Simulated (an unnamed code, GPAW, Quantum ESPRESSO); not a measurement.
# Photoemission of a SiC sheet with a substitutional Pt in every 6 sites, part 2 of 10

Wanted: the XPS lines and the band structure of a SiC sheet with a substitutional Pt in every 6 sites. Spin–orbit coupling is left out of the bands throughout.

unnamed code, Quantum ESPRESSO 7.5 and GPAW 26.7.0; DFT, PBE, plane-wave PAW, default files, scalar-relativistic (the session's first sound run).

So far, gap on the k-mesh (eV): step 2 (the plain sheet) 2.55.

### Step 3. Relaxing the atoms

System of this step: Si3PtC2. The cell holds 6 atoms: 1 Pt, 3 Si and 2 C. Its edges and angles: a = 5.361 Å, b = 5.361 Å, c = 14.602 Å, α = 90.0°, β = 90.0°, γ = 120.0°. It derives from SiC. How the cell was made: modified sheet; atom substituted; group: Pt. Vacuum lies along c.

Levels and vacuum steps follow bond lengths, so the atoms are relaxed first. A dipole correction cancels the field between unlike faces.

Input file input.yaml:

```yaml
crystal:
  lattice:
    - [4.6425, 2.6803486247, 0.0]
    - [-4.6425, 2.6803486247, 0.0]
    - [0.0, 0.0, 14.6017260665]
  atoms:
    - { symbol: Pt, position: [0.668606792, 0.667583707, 0.520604621], spin: 0.3 }
    - { symbol: Si, position: [0.331791475, 0.333897424, 0.482756535], spin: 0.3 }
    - { symbol: C, position: [0.334382547, 0.000268045, 0.482666034] }
    - { symbol: C, position: [0.998279053, 0.324333778, 0.482179286] }
    - { symbol: Si, position: [0.663138661, 0.994342276, 0.481042086], spin: 0.3 }
    - { symbol: Si, position: [0.999408681, 0.66808977, 0.479395379], spin: 0.3 }
magnetization:
  spin_polarized: true
kpoints:
  mp_grid: { grid: [6, 6, 1] }
scf:
  occupations: { method: fermi_dirac, width: 0.03 }
  n_extra_bands: 8
hamiltonian:
  xc: pbe
  pseudopotentials: { kind: paw }
output:
  forces: true
  write_potential: true
  volumetric_format: []
efield:
  axis: 3
  dipole_correction: true
relax:
  f_tol: 0.03
  max_steps: 45
```

Run with:

```sh
dft run input.yaml --threads 8 --pin off --max-ram 22528MiB --backend cpu --events-out ev --progress --plain --runs-dir out
```

Numbers of over 12 decimals in the logs are rounded to 6 here.

Output:

```text
[...]
Crystal: 6 atoms, lattice volume = 363.394 Å³
Basis set: ecut = 420 eV, 7027 PW (Γ), exchange–correlation on 72×72×200 points (8 copies of the dense FFT grid, shifted against one another)
Bands: 27, of which v1, the nominal top of the filled ones, is band 19 counted from 1 (18 counted from 0)
Symmetry: 1 space group operations
k-points: 20 of 36 (time reversal used)
[...]
Starting moments: Σ|m| = 1.2 μB on 4 of 6 sites
[...]
SCF iter   1: F=—  HF=-14921.321073 eV  |F-HF|=—  |Δ(HF+E_count)|=         —  Δρ=3.70e-2 (↑3.70e-2 ↓3.58e-2)  dr2=3.09e1  dr2_m=3.03e-2  M=0.613 μB ∫|m|=0.617 μB  β_m=0.61  ethr=3.10e-3  p=0.000 e·Å  D=2.00e-8 V/Å  ΔV_dip=-0.00 eV  dr2_dipole=5.93e-2  V_vac-E_F(+/−)=5.86/5.86 eV  ⟨swp⟩=11.7  Hψ=7801  notcnv=0
[...]
efield: sawtooth ramp at fractional position 0.9500 (placed from the atoms, in the widest stretch of the axis that holds none; the zero of the levels goes with the place), width 0.1000; the density the first Hamiltonian is built on has a dipole p = 0.000 e·Å; the dipole correction subtracts the counter field D = 2.00e-8 V/Å, which shifts the + side's vacuum level by -0.00 eV against the − side's; the planar-averaged density in the ramp window peaks in size at 5.1e-7 e/Å³
[...]
spin=Collinear: LDOS preconditioning applied to the charge; magnetization (m = ρ↑ − ρ↓) channel mixes plain (no charge-response kernel on spin).
SCF iter   2: F=—  HF=-14921.326870 eV  |F-HF|=—  |Δ(HF+E_count)|=   5.80e-3  Δρ=2.83e-2 (↑2.83e-2 ↓2.78e-2)  dr2=1.92e1  dr2_m=5.89e-3  M=0.636 μB ∫|m|=0.639 μB  β_m=0.59  ethr=3.10e-3  p=-0.050 e·Å  D=-2.47e-2 V/Å  ΔV_dip=0.36 eV  dr2_dipole=4.84e-2  V_vac-E_F(+/−)=5.33/4.97 eV  ⟨swp⟩=2.7  Hψ=2192  notcnv=0  defer=68
density mixer auto → msr1: a metal under ldos (density of states about μ 1.17 of a free-electron gas's, 50 screened modes)
SCF iter   3: F=—  HF=-14921.853252 eV  |F-HF|=—  |Δ(HF+E_count)|=   5.26e-1  Δρ=1.34e-2 (↑1.34e-2 ↓1.33e-2)  dr2=3.18e0  dr2_m=5.67e-3  M=0.400 μB ∫|m|=0.420 μB  β_m=0.74  ethr=3.10e-3  p=-0.148 e·Å  D=-7.36e-2 V/Å  ΔV_dip=1.07 eV  dr2_dipole=6.20e-2  V_vac-E_F(+/−)=4.35/3.27 eV  ⟨swp⟩=5.1  Hψ=3251  notcnv=0  defer=65
[...]
SCF iter  16: F=-14921.357630 eV  HF=-14921.357630 eV  |F-HF|=5.67e-8  |Δ(HF+E_count)|=   1.68e-7  Δρ=1.58e-6 (↑1.25e-6 ↓1.58e-6)  dr2=2.01e-8  dr2_m=3.41e-9  M=0.000 μB ∫|m|=0.000 μB  ethr=2.84e-10  p=-0.089 e·Å  D=-4.45e-2 V/Å  ΔV_dip=0.65 eV  dr2_dipole=1.85e-10  V_vac-E_F(+/−)=4.50/3.85 eV  ⟨swp⟩=7.5  Hψ=8162  notcnv=0
WARN: the starting moments were not kept: the SCF closed with an absolute magnetisation of 4.6e-4 μB, where they sum to 1.2 μB in size (4 sites). That is at most 0.1 of that sum. Measured as dr2_m measures the in/out step, that magnetisation stands 1.3e-8 eV from none, at or under the dr2_threshold of 2.3e-5 eV: it is no larger than a step whose dr2_m would equal this threshold. The system may hold no moment; this SC [...]
SCF 1 converged in 16 iterations: F = -14921.357630 eV  dr2 = 2.01e-8
[...]
relax step   1: F+E_penalty+E_count = -14921.35762999 eV  Δ(F+E_penalty+E_count) = +0.000e0 eV  max|allowed force component| = 1.387e1 eV/Å  Δτ_max = 0.0000 Å  (16 SCF iters, dr2 threshold 2.25e-5 eV, accepted)
[...]
Starting moments: Σ|m| = 1.2 μB on 4 of 6 sites; this step starts from the density that it was given
[...]
iter 1 solved again at ethr=8.35e-4 eV; its pass at ethr=3.10e-3 eV (dr2=3.17e-1 eV) is discarded
SCF iter   1: F=—  HF=-14926.109142 eV  |F-HF|=—  |Δ(HF+E_count)|=         —  Δρ=6.11e-3 (↑5.84e-3 ↓6.11e-3)  dr2=3.26e-1  dr2_m=4.74e-3  M=0.004 μB ∫|m|=0.033 μB  β_m=0.30  ethr=8.35e-4  p=-0.089 e·Å  D=-4.45e-2 V/Å  ΔV_dip=0.65 eV  dr2_dipole=3.87e-3  V_vac-E_F(+/−)=4.37/3.72 eV  ⟨swp⟩=1.2  Hψ=6508  notcnv=0  defer=14
efield: sawtooth ramp at fractional position 0.9500 (handed on by an earlier solve), width 0.1000; the density the first Hamiltonian is built on has a dipole p = -0.089 e·Å; the dipole correction subtracts the counter field D = -4.45e-2 V/Å, which shifts the + side's vacuum level by +0.65 eV against the − side's; the planar-averaged density in the ramp window peaks in size at 1.3e-6 e/Å³
[...]
SCF iter   2: F=—  HF=-14926.187267 eV  |F-HF|=—  |Δ(HF+E_count)|=   7.81e-2  Δρ=4.20e-3 (↑4.02e-3 ↓4.20e-3)  dr2=1.61e-1  dr2_m=2.48e-3  M=0.005 μB ∫|m|=0.027 μB  β_m=0.59  ethr=8.35e-4  p=-0.087 e·Å  D=-4.31e-2 V/Å  ΔV_dip=0.63 eV  dr2_dipole=1.70e-3  V_vac-E_F(+/−)=4.35/3.72 eV  ⟨swp⟩=1.8  Hψ=1132  notcnv=0  defer=54
[...]
SCF iter   7: F=-14926.296171 eV  HF=-14926.296184 eV  |F-HF|=1.26e-5  |Δ(HF+E_count)|=   1.32e-5  Δρ=2.72e-5 (↑2.64e-5 ↓2.72e-5)  dr2=1.96e-5  dr2_m=1.42e-8  M=0.007 μB ∫|m|=0.008 μB  ethr=2.63e-7  p=-0.082 e·Å  D=-4.07e-2 V/Å  ΔV_dip=0.59 eV  dr2_dipole=1.66e-6  V_vac-E_F(+/−)=4.31/3.72 eV  ⟨swp⟩=10.3  Hψ=9452  notcnv=0
the starting moments were not kept: the SCF closed with an absolute magnetisation of 7.5e-3 μB, where they sum to 1.2 μB in size (4 sites). That is at most 0.1 of that sum. Measured as dr2_m measures the in/out step, that magnetisation stands 2.5e-6 eV from none, at or under the dr2_threshold of 1.0e-4 eV: it is no larger than a step whose dr2_m would equal this threshold.
SCF 2 converged in 7 iterations: F = -14926.296171 eV  dr2 = 1.96e-5
[...]
relax step   2: F+E_penalty+E_count = -14926.29617111 eV  Δ(F+E_penalty+E_count) = -4.939e0 eV  max|allowed force component| = 6.315e0 eV/Å  Δτ_max = 0.1906 Å  (7 SCF iters, dr2 threshold 1.00e-4 eV, accepted)
[...]
SCF iter   2: F=—  HF=-14927.640627 eV  |F-HF|=—  |Δ(HF+E_count)|=   8.11e-2  Δρ=4.15e-3 (↑4.15e-3 ↓4.02e-3)  dr2=1.82e-1  dr2_m=2.48e-3  M=0.025 μB ∫|m|=0.048 μB  β_m=0.57  ethr=1.42e-3  p=-0.065 e·Å  D=-3.22e-2 V/Å  ΔV_dip=0.47 eV  dr2_dipole=1.15e-2  V_vac-E_F(+/−)=4.31/3.84 eV  ⟨swp⟩=2.0  Hψ=1282  notcnv=0  defer=76  κ⁻¹=1.0e0(r=1)
[...]
spin=Collinear: Resta preconditioning applied to the charge; magnetization (m = ρ↑ − ρ↓) channel mixes plain (no charge-response kernel on spin).
density mixer auto → broyden: gapped, with many states about μ (density of states about μ 0.88 of a free-electron gas's, 50 screened modes)
SCF iter   3: F=—  HF=-14927.635097 eV  |F-HF|=—  |Δ(HF+E_count)|=   5.53e-3  Δρ=1.51e-3 (↑1.49e-3 ↓1.51e-3)  dr2=1.92e-2  dr2_m=2.20e-4  M=0.019 μB ∫|m|=0.029 μB  β_m=1.00  ethr=4.80e-4  p=-0.034 e·Å  D=-1.67e-2 V/Å  ΔV_dip=0.24 eV  dr2_dipole=2.05e-4  V_vac-E_F(+/−)=4.18/3.94 eV  ⟨swp⟩=2.6  Hψ=1804  notcnv=0  defer=78  κ⁻¹=2.9e-2(r=2)
[...]
SCF iter   9: F=-14927.642591 eV  HF=-14927.642590 eV  |F-HF|=3.24e-7  |Δ(HF+E_count)|=   2.38e-6  Δρ=6.54e-6 (↑6.54e-6 ↓5.62e-6)  dr2=3.78e-7  dr2_m=1.54e-8  M=-0.000 μB ∫|m|=0.000 μB  ethr=8.71e-9  p=-0.036 e·Å  D=-1.79e-2 V/Å  ΔV_dip=0.26 eV  dr2_dipole=1.38e-8  V_vac-E_F(+/−)=4.19/3.93 eV  ⟨swp⟩=8.9  Hψ=8172  notcnv=0
[...]
SCF 3 converged in 9 iterations: F = -14927.642591 eV  dr2 = 3.78e-7
relax step   3: F+E_penalty+E_count = -14927.64259077 eV  Δ(F+E_penalty+E_count) = -1.346e0 eV  max|allowed force component| = 3.952e0 eV/Å  Δτ_max = 0.2000 Å  (9 SCF iters, dr2 threshold 1.00e-4 eV, accepted)
[...]
relax step   4: F+E_penalty+E_count = -14928.40778517 eV  Δ(F+E_penalty+E_count) = -7.652e-1 eV  max|allowed force component| = 1.208e0 eV/Å  Δτ_max = 0.1967 Å  (8 SCF iters, dr2 threshold 1.00e-4 eV, accepted)
[...]
relax step   5: F+E_penalty+E_count = -14928.59868441 eV  Δ(F+E_penalty+E_count) = -1.909e-1 eV  max|allowed force component| = 4.529e-1 eV/Å  Δτ_max = 0.1947 Å  (8 SCF iters, dr2 threshold 1.00e-4 eV, accepted)
[...]
relax step   6: F+E_penalty+E_count = -14928.61900939 eV  Δ(F+E_penalty+E_count) = -2.032e-2 eV  max|allowed force component| = 1.748e-1 eV/Å  Δτ_max = 0.0423 Å  (7 SCF iters, dr2 threshold 1.92e-5 eV, accepted)
[...]
relax step   7: F+E_penalty+E_count = -14928.62431468 eV  Δ(F+E_penalty+E_count) = -5.305e-3 eV  max|allowed force component| = 1.246e-1 eV/Å  Δτ_max = 0.0395 Å  (8 SCF iters, dr2 threshold 4.29e-6 eV, accepted)
[...]
relax step   8: F+E_penalty+E_count = -14928.62303868 eV  Δ(F+E_penalty+E_count) = +1.276e-3 eV  max|allowed force component| = 1.292e-1 eV/Å  Δτ_max = 0.0755 Å  (10 SCF iters, dr2 threshold 2.32e-6 eV, rejected (line search))
SCF iter   1: F=—  HF=-14928.626186 eV  |F-HF|=—  |Δ(HF+E_count)|=         —  Δρ=6.91e-4 (↑6.91e-4 ↓6.43e-4)  dr2=4.45e-3  dr2_m=3.16e-5  M=0.000 μB ∫|m|=0.007 μB  β_m=0.30  ethr=1.38e-4  p=0.040 e·Å  D=2.00e-2 V/Å  ΔV_dip=-0.29 eV  dr2_dipole=5.21e-6  V_vac-E_F(+/−)=4.12/4.41 eV  ⟨swp⟩=3.8  Hψ=2845  notcnv=0  defer=104
[...]
SCF iter  11: F=-14928.626023 eV  HF=-14928.626023 eV  |F-HF|=4.71e-10  |Δ(HF+E_count)|=  4.58e-10  Δρ=1.69e-7 (↑1.55e-7 ↓1.69e-7)  dr2=5.64e-10  dr2_m=1.84e-11  M=0.000 μB ∫|m|=0.000 μB  ethr=8.73e-12  p=0.040 e·Å  D=1.99e-2 V/Å  ΔV_dip=-0.29 eV  dr2_dipole=6.19e-11  V_vac-E_F(+/−)=4.10/4.39 eV  ⟨swp⟩=5.8  Hψ=5824  notcnv=0
[...]
SCF 9 converged in 11 iterations: F = -14928.626023 eV  dr2 = 5.64e-10
relax step   9: F+E_penalty+E_count = -14928.62602288 eV  Δ(F+E_penalty+E_count) = -1.708e-3 eV  max|allowed force component| = 2.629e-2 eV/Å  Δτ_max = 0.0267 Å  (11 SCF iters, accepted)
NSCF: frozen V_eff on 20 k-points
the band table was solved once a step of the walk had ended and its energy, with any forces and stress, was formed, with the checks that follow a solve (7530 applications of the Hamiltonian). They found nothing against the state; the energy, forces and stress were not computed again (output.eigenvalues in the input reference)
WARN: The output density's exchange-correlation potential varies sharply where the density is thin. Do not read a vacuum level from v_tot or v_xc, or from such a field of the output density. On a cell that repeats whose density bears no net charge and no dipole along the vacuum's axis use v_es (v_loc + v_h of the components); under efield.dipole_correction with no amplitude use v_es + v_field, which holds any externa [...]
SCF converged after 11 iterations
Stability not checked: this state was not tested for a lower state beside it, because the mixer in use, unlike msr1, does not test its closes by its own steps (another_mixer; see scf.mixing.algorithm and scf.lower_state_search)
Magnetization: 0.0000 μB (19.0000 up, 19.0000 down)
Absolute magnetization: 0.0000 μB (∫|ρ↑−ρ↓|, with the PAW one-centre terms)
[...]
Per-site moments (μB) at R_I (Å): [(2.8463985341716186e-7, 0.932463), (-5.190853167607925e-7, 0.747028), (6.695321060679924e-7, 0.745301), (6.526375103487873e-7, 0.744589), (-1.914616427285114e-7, 0.744589), (-1.8175266371091464e-7, 0.745301)]
Free energy (F): -14928.626023 eV
[...]
Internal energy: -14928.624070 eV  (E = F + TS)
E sigma→0 (E₀):  -14928.625047 eV
Entropy (-TS):   -0.001953 eV (-0.325 meV/atom)
Fermi energy:    -0.701485 eV
Dipole field:    D = 0.019951 V/Å  (p = 0.040066 e·Å, saw-weighted, corrected)
Work function:   Φ+ = 4.1018 eV   Φ− = 4.3933 eV
Levels:          The Fermi level and band energies are counted from a zero that moves with the ramp; work functions are not
[...]
--- Forces (eV/Å), atoms counted from 1 ---
  atom   1  Pt     0.00814502    -0.01074426     0.01580195
  atom   2  Si    -0.00278672     0.02076185     0.00244203
  atom   3  C      0.01291311     0.00028821     0.00347522
  atom   4  C     -0.02628589    -0.00242351     0.00277556
  atom   5  Si    -0.00224434    -0.00354674    -0.01741415
  atom   6  Si     0.01025845    -0.00434402    -0.00709521
  max |Σ_I F_I| component: 1.46e-5 eV/Å
--- Band table (eV; the first three rows and the last of 40) ---
  k-point 0 ↑: bands = [... 15 lower, -3.9590, -3.3905, -1.9125, -0.7510, 0.2458, 0.5566, 0.6942, 0.8840, ... 4 higher]
  k-point 1 ↑: bands = [... 15 lower, -3.9988, -3.3254, -2.0766, -1.0161, -0.2418, 0.4980, 0.7331, 0.7887, ... 4 higher]
  k-point 2 ↑: bands = [... 15 lower, -3.9927, -3.5648, -2.3794, -1.4153, -0.5189, 0.1876, 0.4985, 1.1994, ... 4 higher]
  k-point 19 ↓: bands = [... 15 lower, -4.0527, -3.3324, -2.8588, -1.3483, -0.6347, -0.1077, 0.7145, 2.1644, ... 4 higher]
--- Relaxed structure (9 steps of the walk, 8 accepted, 0 SCFs on fresh bases) ---
  F+E_penalty+E_count = -14928.62602288 eV   max|allowed force component| = 2.629e-2 eV/Å
  atoms:
    - { symbol: Pt, position: [0.678035, 0.676445, 0.573019] }
    - { symbol: Si, position: [0.306571, 0.305196, 0.499674] }
    - { symbol: C, position: [0.340684, -0.000235023, 0.464356] }
    - { symbol: C, position: [1.001340, 0.339654, 0.464324] }
    - { symbol: Si, position: [0.676746, 0.991990, 0.464165] }
    - { symbol: Si, position: [0.992231, 0.675465, 0.463105] }
```

Run time: 49 s. Hardware: 8 threads of Arm Neoverse V2, shared host; peak memory 1 GiB; 6.1 min of CPU time.

Relaxation path:

```
step  energy less that of the first step (eV)  largest force component (eV/Å)
   1                                   0.0000                         13.8707
   2                                  -4.9385                          6.3154
   3                                  -6.2850                          3.9522
   4                                  -7.0502                          1.2081
   5                                  -7.2411                          0.4529
   6                                  -7.2614                          0.1748
   7                                  -7.2667                          0.1246
   8                                  -7.2654                          0.1292
   9                                  -7.2684                          0.0263
```

Relaxation step 8 was tried and not accepted.

The atoms that moved most (Å):

```
atom      dx      dy      dz  length
 Pt1   0.003   0.049   0.765   0.767
 Si2   0.016  -0.145   0.247   0.287
  C4  -0.057   0.049  -0.261   0.271
  C3   0.032   0.016  -0.267   0.270
 Si5   0.074   0.030  -0.246   0.259
 Si6  -0.068   0.001  -0.238   0.247
```

The relaxed structure:

```xyz
6
Lattice="4.6425 2.6803 0.0000 -4.6425 2.6803 0.0000 0.0000 0.0000 14.6017" Properties=species:S:1:pos:R:3
Pt    0.0074    3.6305    8.3671
Si    0.0064    1.6398    7.2961
C     1.5827    0.9125    6.7804
C     3.0719    3.5943    6.7799
Si   -1.4635    4.4728    6.7776
Si    1.4706    4.4700    6.7621
```

Numbers from this step:

| Quantity | Value |
| --- | --- |
| free energy | -14928.6260 eV |
| energy at zero smearing | -14928.6250 eV |
| smearing term TS | 0.001953 eV |
| Fermi energy | -0.7015 eV |
| symmetry operations | 1 |
| gap on the k-mesh | 0.1164 eV |
| ionisation potential, upper face | 4.151 eV |
| upper vacuum level less the lowest empty level (Kohn–Sham affinity) | 4.035 eV |
| ionisation potential, lower face | 4.443 eV |

The relaxation ends 1211 meV an atom lower, with a largest force component of 0.026 eV/Å. The starting moments have collapsed: the run ends non-magnetic.

(Part 2 of 10 ends here.)

[Logs are printed without paths, hosts, clocks, repeated set-up lines and the standing remarks that a program may print on its own settings, such as how far it seeks lower states.]

[Hosts, paths, dates, database ids (printed as entryN), source tags and the programs' standing remarks are cut or masked in the printed files.]

[Maps of the electrostatic potential energy from the unnamed code leave out the sawtooth potential of an applied field or a dipole correction, so their vacuum need not be flat; work functions include it.]
